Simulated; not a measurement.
# EuN (P4_2/mmc): single point with PBE

Aim: the single point of EuN with PBE.

Program: an electronic-structure code. These are calculated values, not measurements. Logs are shortened: lines on timing, memory, paths and dates and some standing lists are left out, and cuts for length are marked.

### 1 The structure

The structure is tetragonal, space group P4_2/mmc (No. 131). Conventional cell: a = 4.028 Å, b = 4.028 Å, c = 5.015 Å, α = 90.00°, β = 90.00°, γ = 90.00°. Eu (site symmetry mmm) is surrounded by 4 N at 2.37 Å. N (site symmetry -4m2) has 4 Eu at 2.37 Å and 2 N at 2.51 Å as nearest neighbours.

The cell comes from a database or a generator and needn't be the stable form of this composition.

### 2 Single point, PBE, collinear spin, ferromagnetic start

Input file input.yaml:

```yaml
crystal:
  lattice:
    - [4.02773793, 0.0, 0.0]
    - [0.0, 4.02773793, 0.0]
    - [0.0, 0.0, 5.01454316]
  atoms:
    - { symbol: Eu, position: [0.0, 0.5, 0.0], spin: 8.5 }
    - { symbol: Eu, position: [0.5, 0.0, 0.5], spin: 8.5 }
    - { symbol: "N", position: [0.0, 0.0, 0.25] }
    - { symbol: "N", position: [0.0, 0.0, 0.75] }
hamiltonian:
  xc: pbe
  pseudopotentials: { kind: paw }
magnetization:
  spin_polarized: true
kpoints:
  mp_grid: { grid: [7, 7, 6] }
scf:
  occupations: { method: fermi_dirac, width: 0.05 }
output:
  forces: true
  stress: true
  eigenvalues: true
```

Potentials or basis: built-in PAW.

The run is started by

```console
$ dft run input.yaml --threads 2 --pin off --max-ram 5120MiB --backend cpu --events-out ev --progress --plain --runs-dir out
```

What it wrote:

```text
Warning: where an SCF of this run starts from atoms to list the orders of its open shells, Eu (sites 0, 1, from 0) starts with 6.32 μB on its 4f shell and 0.68 μB on its 5d shell, in the place of the 8.50 μB that the deck gives it: its open shells can hold no more by Hund's first rule. To start from spheres of the given moment, type scf.initial_density.shell_occupations: []
Warning: RAYON_NUM_THREADS=2 ignored (pool sized by the plan → 2); use --threads N
Engine: dft, aarch64-unknown-linux-gnu
Pseudopotentials: kind: paw
Pseudopotential: Eu, paw, valence charge 17, recommended cutoff 420 eV (normal), Eu.paw
Pseudopotential: N, paw, valence charge 5, recommended cutoff 420 eV (normal), N.paw
Functional definition: PBE
  parameter kappa = 0.804
  parameter beta = 0.06672455060314922
  exchange = pbe_x(kappa = kappa, mu = beta*pi^2/3)
  correlation = pbe_c(beta = beta)
Crystal: 4 atoms, lattice volume = 81.349 Å³
Basis set: ecut = 420 eV, 1601 PW (Γ), exchange–correlation on 54×54×72 points (8 copies of the dense FFT grid, shifted against one another)
Bands: 37, of which v1, the nominal top of the filled ones, is band 22 counted from 1 (21 counted from 0)
Symmetry: 16 space group operations
Space group: P42/mmc (ITA 131), of the structure as read, at distance tolerance 4.3e-5 Å
Magnetic group: BNS 131.435 (UNI 1095), of the structure as read, at distance tolerance 4.3e-5 Å
k-points: 40 of 294
Non-local potential: Eu, projectors of the file, l = 0: 3, l = 1: 2, l = 2: 2, l = 3: 3
Non-local potential: N, projectors of the file, l = 0: 2, l = 1: 2, l = 2: 1
PAW form: soft (Blöchl's): semilocal exchange-correlation on the pseudo side does not see the compensation charge
PAW one-centre angular grid: Eu, 590 points (default); XC on 64 Gauss nodes
PAW one-centre angular grid: N, 110 points (default); XC on 64 Gauss nodes
Initial density: superposition of atomic densities (chi_scale 0.1, normalization cell)
Starting moments: Σ|m| = 17 μB on 2 of 4 sites
Initial wavefunctions: pseudopotential atomic-orbital guess
Functional: x = pbe(κ = 0.804, μ = 0.2195149727645171), c = pbe(β = 0.06672455060314922)
SCF iter   1: F=—  HF=-18308.331299 eV  |F-HF|=—  |Δ(HF+E_count)|=         —  Δρ=9.01e-2 (↑7.42e-2 ↓9.01e-2)  dr2=3.78e1  dr2_m=3.51e-1  M=12.002 μB ∫|m|=12.745 μB  β_m=0.30  ethr=3.10e-3  ⟨swp⟩=6.0  Hψ=11376  notcnv=0  defer=3
Mixer restart at iter 1: flushing history
preconditioner: auto → Kerker (q_TF=auto, 2.463 Å⁻¹)  [metal: Δε(μ)=0.002 eV  Ē_g=11.996 eV  σ=0.050 eV  W_gap=0.01  n_scr=18 (ndim 8)  ℏωp=26.0 eV  f_vac=0.000  D(μ)=12.73/eV (n_scr^D=220)]
spin=Collinear: Kerker preconditioning applied to the charge; magnetization (m = ρ↑ − ρ↓) channel mixes plain (no charge-response kernel on spin).
SCF iter   2: F=—  HF=-18302.693148 eV  |F-HF|=—  |Δ(HF+E_count)|=    5.64e0  Δρ=3.83e-2 (↑3.22e-2 ↓3.83e-2)  dr2=8.43e0  dr2_m=1.92e-1  M=12.581 μB ∫|m|=13.155 μB  β_m=0.39  ethr=3.10e-3  ⟨swp⟩=2.9  Hψ=6071  notcnv=0  defer=216
SCF iter   3: F=—  HF=-18301.628793 eV  |F-HF|=—  |Δ(HF+E_count)|=    1.06e0  Δρ=1.96e-2 (↑1.96e-2 ↓1.84e-2)  dr2=1.10e0  dr2_m=5.57e-2  M=12.690 μB ∫|m|=13.511 μB  β_m=0.54  ethr=3.10e-3  ⟨swp⟩=2.7  Hψ=5816  notcnv=0  defer=198
SCF iter   4: F=—  HF=-18301.616786 eV  |F-HF|=—  |Δ(HF+E_count)|=   1.20e-2  Δρ=1.25e-2 (↑1.25e-2 ↓8.59e-3)  dr2=4.86e-1  dr2_m=3.13e-2  M=12.717 μB ∫|m|=13.749 μB  β_m=0.55  ethr=2.51e-3  ⟨swp⟩=2.3  Hψ=4203  notcnv=0  defer=184
SCF iter   5: F=—  HF=-18301.661080 eV  |F-HF|=—  |Δ(HF+E_count)|=   4.43e-2  Δρ=5.37e-3 (↑5.37e-3 ↓4.39e-3)  dr2=7.77e-2  dr2_m=5.46e-3  M=12.733 μB ∫|m|=14.015 μB  β_m=0.78  ethr=1.11e-3  ⟨swp⟩=3.4  Hψ=5465  notcnv=0  defer=185
SCF iter   6: F=—  HF=-18301.687515 eV  |F-HF|=—  |Δ(HF+E_count)|=         —  Δρ=2.51e-3 (↑2.51e-3 ↓1.09e-3)  dr2=1.11e-2  dr2_m=1.12e-3  M=12.819 μB ∫|m|=14.278 μB  β_m=0.78  ethr=1.77e-4  ⟨swp⟩=3.2  Hψ=6684  notcnv=0  defer=184
Mixer restart at iter 6: flushing history
SCF iter   7: F=—  HF=-18301.689705 eV  |F-HF|=—  |Δ(HF+E_count)|=   2.19e-3  Δρ=1.39e-3 (↑1.39e-3 ↓7.87e-4)  dr2=2.70e-3  dr2_m=3.08e-4  M=12.833 μB ∫|m|=14.293 μB  β_m=0.89  ethr=2.53e-5  ⟨swp⟩=2.3  Hψ=4971  notcnv=0  defer=175
SCF iter   8: F=—  HF=-18301.692375 eV  |F-HF|=—  |Δ(HF+E_count)|=   2.67e-3  Δρ=4.81e-4 (↑4.81e-4 ↓1.86e-4)  dr2=3.41e-4  dr2_m=2.53e-5  M=12.846 μB ∫|m|=14.298 μB  β_m=0.94  ethr=6.15e-6  ⟨swp⟩=2.0  Hψ=5132  notcnv=0  defer=175
SCF iter   9: F=—  HF=-18301.692839 eV  |F-HF|=—  |Δ(HF+E_count)|=   4.64e-4  Δρ=3.98e-4 (↑3.98e-4 ↓7.83e-5)  dr2=1.99e-4  dr2_m=2.33e-5  M=12.848 μB ∫|m|=14.296 μB  β_m=0.97  ethr=7.75e-7  ⟨swp⟩=2.2  Hψ=4715  notcnv=0  defer=175
SCF iter  10: F=—  HF=-18301.692978 eV  |F-HF|=—  |Δ(HF+E_count)|=   1.38e-4  Δρ=2.84e-4 (↑2.84e-4 ↓7.09e-5)  dr2=5.29e-5  dr2_m=1.47e-5  M=12.849 μB ∫|m|=14.297 μB  β_m=0.77  ethr=4.52e-7  ⟨swp⟩=2.0  Hψ=5498  notcnv=0  defer=175
SCF iter  11: F=—  HF=-18301.692942 eV  |F-HF|=—  |Δ(HF+E_count)|=   3.59e-5  Δρ=5.10e-5 (↑5.10e-5 ↓3.86e-5)  dr2=1.43e-5  dr2_m=8.01e-8  M=12.849 μB ∫|m|=14.296 μB  β_m=0.88  ethr=1.20e-7  ⟨swp⟩=2.0  Hψ=4239  notcnv=0  defer=175
SCF iter  12: F=—  HF=-18301.687770 eV  |F-HF|=—  |Δ(HF+E_count)|=   5.17e-3  Δρ=9.51e-5 (↑9.51e-5 ↓1.98e-5)  dr2=1.09e-5  dr2_m=1.47e-6  M=12.850 μB ∫|m|=14.296 μB  β_m=0.88  ethr=3.24e-8  ⟨swp⟩=2.1  Hψ=4778  notcnv=0  defer=175
SCF iter  13: F=—  HF=-18301.687774 eV  |F-HF|=—  |Δ(HF+E_count)|=   4.50e-6  Δρ=2.40e-5 (↑2.40e-5 ↓8.15e-6)  dr2=1.22e-6  dr2_m=8.10e-8  M=12.850 μB ∫|m|=14.296 μB  β_m=0.94  ethr=2.48e-8  ⟨swp⟩=2.1  Hψ=4501  notcnv=0  defer=175
SCF iter  14: F=—  HF=-18301.687774 eV  |F-HF|=—  |Δ(HF+E_count)|=   1.80e-7  Δρ=5.82e-6 (↑5.82e-6 ↓3.80e-6)  dr2=1.35e-7  dr2_m=2.15e-9  M=12.850 μB ∫|m|=14.296 μB  β_m=0.97  ethr=2.76e-9  ⟨swp⟩=2.4  Hψ=4706  notcnv=0  defer=175
SCF iter  15: F=—  HF=-18301.687774 eV  |F-HF|=—  |Δ(HF+E_count)|=   2.06e-8  Δρ=3.06e-6 (↑3.06e-6 ↓7.33e-7)  dr2=7.68e-9  dr2_m=1.69e-9  M=12.850 μB ∫|m|=14.296 μB  β_m=0.99  ethr=3.07e-10  ⟨swp⟩=2.6  Hψ=4383  notcnv=0  defer=175
SCF iter  16: F=-18301.687774 eV  HF=-18301.687774 eV  |F-HF|=6.84e-10  |Δ(HF+E_count)|=   7.59e-9  Δρ=1.28e-6 (↑1.28e-6 ↓2.59e-7)  dr2=1.11e-9  dr2_m=3.04e-10  M=12.850 μB ∫|m|=14.296 μB  ethr=1.74e-11  ⟨swp⟩=9.4  Hψ=11923  notcnv=0
SCF 1 converged in 16 iterations: F = -18301.687774 eV  dr2 = 1.11e-9
SCF converged after 16 iterations
Magnetization: 12.8500 μB (28.4250 up, 15.5750 down)
Absolute magnetization: 14.2959 μB (∫|ρ↑−ρ↓|, with the PAW one-centre terms)
Spin contamination: 0.5030 ħ² per cell (⟨S²⟩ above its minimum at these occupations)
Per-site moments (μB) at R_I (Å): [(6.234714770218729, 0.9785271148238605), (6.234714770218729, 0.9785271148238605), (-0.3441165729285672, 0.9785271148238605), (-0.34411657292856745, 0.9785271148238605)]
Free energy (F): -18301.687774 eV
Harris-Foulkes:  -18301.687774 eV  (|F-HF|=6.84e-10)
Internal energy: -18301.647876 eV  (E = F + TS)
E sigma→0 (E₀):  -18301.667825 eV
Entropy (-TS):   -0.039898 eV (-9.974 meV/atom)
Fermi energy:    10.424048 eV
--- Per-component energies (eV) ---
  E_band       = 0.385817
  E_kinetic    = 982.015562
  E_local      = -4348.874963  (includes V_loc(G=0)·N_el)
  E_nonlocal   = 991.313288
  E_hartree    = 1697.382943
  E_xc         = -485.833320
  E_vxc        = -572.684581  (∫ρ·V_xc dr)
  E_paw        = -13003.785712  (= ΣΔE_a)
  E_vpaw       = -446.147611  (= ΣTr[D̂ρ^β])
  E_aug_tail   = 0.000174  (compensation charges beyond the density's cutoff)
  E_ewald      = -4133.865850
  E_smearing   = -0.039898  (= −TS)
  E_closure    = -0.000000  (closes the sum)
  Σ components = -18301.687774   (vs F -18301.687774, Δ=0.00e0)
--- Forces (eV/Å), atoms counted from 1 ---
  atom   1  Eu     0.00000000     0.00000000     0.00000000
  atom   2  Eu    -0.00000000     0.00000000     0.00000000
  atom   3  N      0.00000000     0.00000000    -0.00000000
  atom   4  N      0.00000000     0.00000000     0.00000000
  max |Σ_I F_I| component: 2.07e-29 eV/Å
--- Stress (GPa, compression-positive) ---
       -2.437220       0.000000       0.000000
        0.000000      -2.437220       0.000000
        0.000000       0.000000       9.999692
  P = ⅓ Tr σ = 1.7084 GPa (17.084 kbar)
--- Band table (eV; the first three rows and the last of 80) ---
  k-point 0 ↑: bands = ["-30.4686", "-30.3967", "-9.6108", "-9.2768", "-9.2768", "-8.9319", "-8.9319", "-8.8786", "-2.9653", "-0.3058", "5.9176", "7.9657", "7.9657", "8.0721", "8.9716", "8.9716", "9.6478", "9.8379", "9.8805", "9.8805", "9.8835", "9.9763", "9.9763", "10.0018", "10.0018", "10.0045", "10.0168", "10.1486", "10.8416", "10.8416", "11.0806", "12.9948", "14.2273", "15.2472", "15.4727", "15.4727", "15.9886"]
  k-point 1 ↑: bands = ["-30.4637", "-30.4015", "-9.5732", "-9.2600", "-9.2600", "-8.9494", "-8.9494", "-8.9427", "-2.8114", "-0.5415", "6.2839", "7.8775", "7.8775", "8.2568", "9.0860", "9.0860", "9.5923", "9.8473", "9.8765", "9.8830", "9.8830", "9.9876", "9.9876", "10.0015", "10.0054", "10.0061", "10.0061", "10.1621", "10.7982", "10.7982", "11.0158", "12.3897", "14.3542", "15.2278", "15.3362", "15.4048", "15.4048"]
  k-point 2 ↑: bands = ["-30.4505", "-30.4146", "-9.4639", "-9.2189", "-9.2189", "-9.1037", "-8.9918", "-8.9918", "-2.3867", "-1.1102", "7.2238", "7.7394", "7.7394", "8.7333", "9.2739", "9.2739", "9.3558", "9.8351", "9.8746", "9.8889", "9.8889", "9.9628", "9.9817", "9.9817", "10.0175", "10.0619", "10.0619", "10.2100", "10.6651", "10.6921", "10.6921", "11.2420", "14.7160", "14.8003", "15.3046", "15.3046", "15.3618"]
  k-point 39 ↓: bands = ["-27.5184", "-27.5184", "-7.8375", "-7.8375", "-7.1631", "-7.1631", "-6.9959", "-6.9959", "-1.1482", "-1.1482", "8.1604", "8.1604", "8.2429", "8.2429", "9.4251", "9.4251", "12.5090", "12.5090", "13.6688", "13.6688", "14.4354", "14.4354", "14.4576", "14.4576", "14.5474", "14.5474", "14.5869", "14.5869", "14.6496", "14.6496", "14.7088", "14.7088", "15.9341", "15.9341", "16.3249", "16.3249", "17.6180"]
```

Wall time 12 s (2 threads of Arm Neoverse V2, shared host); peak memory 0.5 GiB.

What came out:

```
Free energy            : -18301.6878 eV
Pressure               : 1.7 GPa
Band gap on the k mesh : none (metal or under the smearing width)
Net moment             : 12.85 μB per cell
Absolute moment        : 14.30 μB per cell
Site moments           : Eu +6.23; N -0.34 μB
```

Caveat: spin-orbit coupling is left out, which moves the levels of the heavy elements; without U or exact exchange the f levels are misplaced, which can close gaps and shift moments and volumes. The state reached can hang on the start; a lower one may exist.
